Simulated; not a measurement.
This log comes from an electronic-structure code, run on Zn2SeS, ordered on the wurtzite lattice (P3m1) with 4 atoms a cell. The cell was relaxed beforehand with r2SCAN.

Structure:
```
S Se Zn
1.0
     3.90302    0.00000    0.00000
    -1.95151    3.38011    0.00000
     0.00000    0.00000    6.41090
S Se Zn
1 1 2
Direct
  0.66667 0.33333 0.00093
  0.33333 0.66667 0.49783
  0.66667 0.33333 0.63684
  0.33333 0.66667 0.11440
```

The output, standing remarks left out:
```
scf.n_extra_bands = 5 over 23 filled bands (N_el = 46.0): the run solves 28 bands
Functional definition: PBE
Crystal: 4 atoms, lattice volume = 84.577 Å³
Basis set: ecut = 420 eV, 1677 PW (Γ)
Symmetry: 6 space group operations
Space group: P3m1 (ITA 156)
k-points: 69 of 576 (time reversal used)
preconditioner: auto → Resta (q_TF=auto, 2.465 Å⁻¹)  ε∞=6.0  [insulator: Δε(μ)=1.524 eV  σ=0.020 eV  ℏωp=24.2 eV]
Free energy (F): -13012.188213 eV
Fermi energy:    7.326526 eV
--- Per-component energies (eV) ---
  E_band       = -375.245968
  E_kinetic    = 488.684496
  E_local      = -6666.342008
  E_nonlocal   = 661.062708
  E_hartree    = 3005.835130
  E_xc         = -476.025211
  E_vxc        = -290.011215
  E_paw        = -6167.803203
  E_vpaw       = -580.308106
  E_ewald      = -3857.598843
--- Forces (eV/Å), atoms counted from 1 ---
  atom   1  S       0.00000      0.00000      0.01903
  atom   2  Se      0.00000      0.00000    -0.02338
  atom   3  Zn      0.00000      0.00000      0.02388
  atom   4  Zn      0.00000      0.00000    -0.01954
--- Stress (GPa, compression-positive) ---
        2.150834       0.000000       0.000000
        0.000000       2.150834       0.000000
        0.000000       0.000000       2.229753
  P = ⅓ Tr σ = 2.1771 GPa (21.771 kbar)
--- Band table (eV; the first three rows and the last of 69) ---
  k-point 0: bands = […, 1.0713, 5.3504, 5.3504, 6.2733, 6.5546, 6.5546, 8.0828, 9.1867, 12.3689, 12.3689, …]
  k-point 1: bands = […, 1.9142, 5.0900, 5.4299, 5.4299, 6.4512, 6.4512, 8.9296, 9.4698, 12.3596, 12.4672, …]
  k-point 2: bands = […, 3.2712, 3.5122, 5.5286, 5.5286, 6.3290, 6.3290, 9.3038, 9.8534, 12.6817, 12.7003, …]
  k-point 68: bands = […, 1.5013, 1.6872, 3.1509, 3.5641, 4.8592, 5.2170, 10.4541, 10.5599, 12.3447, 12.7165, …]
```

Q: Which of these blocks stood in the input: relax, gw, phonons, dielectric, magnetization (spin_orbit)?

A: None of them. A single point prints forces and stress when the output block asks for them.

Q: Which k mesh was typed?

A: 12×12×4, Γ-centred. The answer isn't unique; the calculation gave this one.

Q: How were the bands filled?

A: With smearing of width σ = 0.02 eV (Fermi-Dirac in this run).

Run as `dft run input.yaml --threads 2 --pin off --max-ram 2211MiB --backend cpu --events-out ev --progress --plain --runs-dir out`. It took 27 s on 2 threads of Intel(R) Xeon(R) Processor @ 2.50GHz (Skylake/Cascade Lake), on a shared host; peak host memory 0.45 GiB.

Simulation only: spin-unpolarised, and no claim that this is the phase found in nature.

The runs are scalar-relativistic, without spin-orbit coupling.
